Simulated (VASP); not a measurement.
# InP, elastic tensor: which settings are enough?

InP, F-43m (no. 216), 2 atoms in the cell. LDA, elastic tensor by finite differences; PAW potentials In_d, P (LDA set). VASP 6.6.1.

Wanted: bulk modulus within 1.5 %; shear modulus within 3 %; lowest eigenvalue of the elastic tensor within 5 %.

Geometry: relaxed with this functional.

POSCAR:
```
InP
1.0
    0.0000000000      2.9142224923      2.9142224923
    2.9142224923      0.0000000000      2.9142224923
    2.9142224923      2.9142224923      0.0000000000
In P
1 1
Direct
    0.0000000000      0.0000000000      0.0000000000
    0.7500000000      0.7500000000      0.7500000000
```

The series start from Plane-wave cutoff (eV): 380; k mesh: 8x8x8; SCF threshold (eV): 1e-7; Displacements: NFREE 2, POTIM 0.015; Projectors in real space: False. Each series keeps the choices made before it, and each single choice may use up half of a tolerance.

## Plane-wave cutoff (eV)

| Plane-wave cutoff (eV) | Bulk modulus (GPa) | Shear modulus (GPa) | Lowest eigenvalue of the elastic tensor (GPa) |
|---|---|---|---|
| 260 | 73.03 | 35.08 | 46.18 |
| 310 | 71.55 | 33.9 | 43.85 |
| 380 | 72.74 | 34.63 | 45.42 |
| 460 | 71.45 | 33.79 | 43.77 |
| 560 (reference) | 71.76 | 34 | 44.19 |

Chosen: 460, the loosest value from which every tighter one stays within half of the tolerance.

## k mesh

| k mesh | Bulk modulus (GPa) | Shear modulus (GPa) | Lowest eigenvalue of the elastic tensor (GPa) | Time (s) |
|---|---|---|---|---|
| 4x4x4 | 72.57 | 34.1 | 44.48 | 78 |
| 6x6x6 | 71.6 | 33.89 | 43.99 | 188 |
| 8x8x8 | 71.45 | 33.79 | 43.77 | 387 |
| 10x10x10 (reference) | 71.35 | 33.72 | 43.65 | 654 |

Chosen: 6x6x6.

## SCF threshold (eV)

| SCF threshold (eV) | Bulk modulus (GPa) | Shear modulus (GPa) | Lowest eigenvalue of the elastic tensor (GPa) | Time (s) |
|---|---|---|---|---|
| 1e-6 | 71.31 | 33.73 | 44.05 | 154 |
| 1e-7 | 71.6 | 33.89 | 43.99 | 188 |
| 1e-8 (reference) | 71.3 | 34.03 | 43.98 | 242 |

Chosen: 1e-6.

## Displacements

| Displacements | Bulk modulus (GPa) | Shear modulus (GPa) | Lowest eigenvalue of the elastic tensor (GPa) | Time (s) |
|---|---|---|---|---|
| NFREE 2, POTIM 0.015 | 71.31 | 33.73 | 44.05 | 154 |
| NFREE 4 | 71.79 | 34.14 | 43.81 | 368 |
| NFREE 1 | 68.56 | 34.46 | 45.2 | 105 |

Chosen: NFREE 2, POTIM 0.015; no other choice that stays within half of the tolerance saves 30 % of the time.

## Projectors in real space

| Projectors in real space | Bulk modulus (GPa) | Shear modulus (GPa) | Lowest eigenvalue of the elastic tensor (GPa) | Time (s) |
|---|---|---|---|---|
| False | 71.31 | 33.73 | 44.05 | 154 |
| Auto | 69.29 | 33.24 | 43.76 | 244 |

Chosen: False.

## All choices together

| Input | Bulk modulus (GPa) | Shear modulus (GPa) | Lowest eigenvalue of the elastic tensor (GPa) |
|---|---|---|---|
| program defaults, k mesh 4x4x4 (naive) | 75.4 | 34.28 | 44.8 |
| chosen settings | 71.31 | 33.73 | 44.05 |
| reference settings throughout | 71.37 | 34.1 | 44.06 |

The tolerance is met.

## The input

INCAR:
```
SYSTEM = InP
PREC     = Accurate       ! precision mode
ENCUT    = 460            ! plane-wave cutoff, eV
EDIFF    = 1E-6           ! SCF threshold, eV
ISMEAR   = 0              ! smearing method
SIGMA    = 0.02           ! smearing width, eV
LREAL    = .FALSE.        ! projectors in reciprocal space
LASPH    = .TRUE.         ! aspherical terms in the spheres
ALGO     = Normal         ! electronic algorithm
NELM     = 120            ! most SCF steps
LWAVE    = .FALSE.        ! write WAVECAR
LCHARG   = .FALSE.        ! write CHGCAR
GGA      = CA             ! functional
IBRION   = 6              ! ionic algorithm
NFREE    = 2            
POTIM    = 0.015          ! step
NSW      = 1              ! ionic steps
ISIF     = 3              ! what is computed and relaxed
KPAR     = 2             
```

KPOINTS:
```
Automatic mesh
0
Gamma
  6 6 6
  0 0 0
```

Commands:
```
cat potpaw_LDA.64/In_d/POTCAR potpaw_LDA.64/P/POTCAR > POTCAR
mpirun -np 2 vasp_std > vasp.out
```

Limits: the cell was relaxed beforehand at a higher cutoff and on a dense mesh; whether these settings would do for relaxing it wasn't tried.

The chosen input took VASP 6.6.1 154 s on 2 cores (Intel Xeon Platinum 8259CL @ 2.50GHz (Skylake/Cascade Lake)), a shared host.

## An input that fails: cutoff far too low

It runs to its end, but against the unchanged starting input it is off by 987 % in the bulk modulus, 786 % in the shear modulus, 593 % in the lowest eigenvalue of the elastic tensor.

Changes against the starting input:
```
- ENCUT = 380
+ ENCUT = 150
```
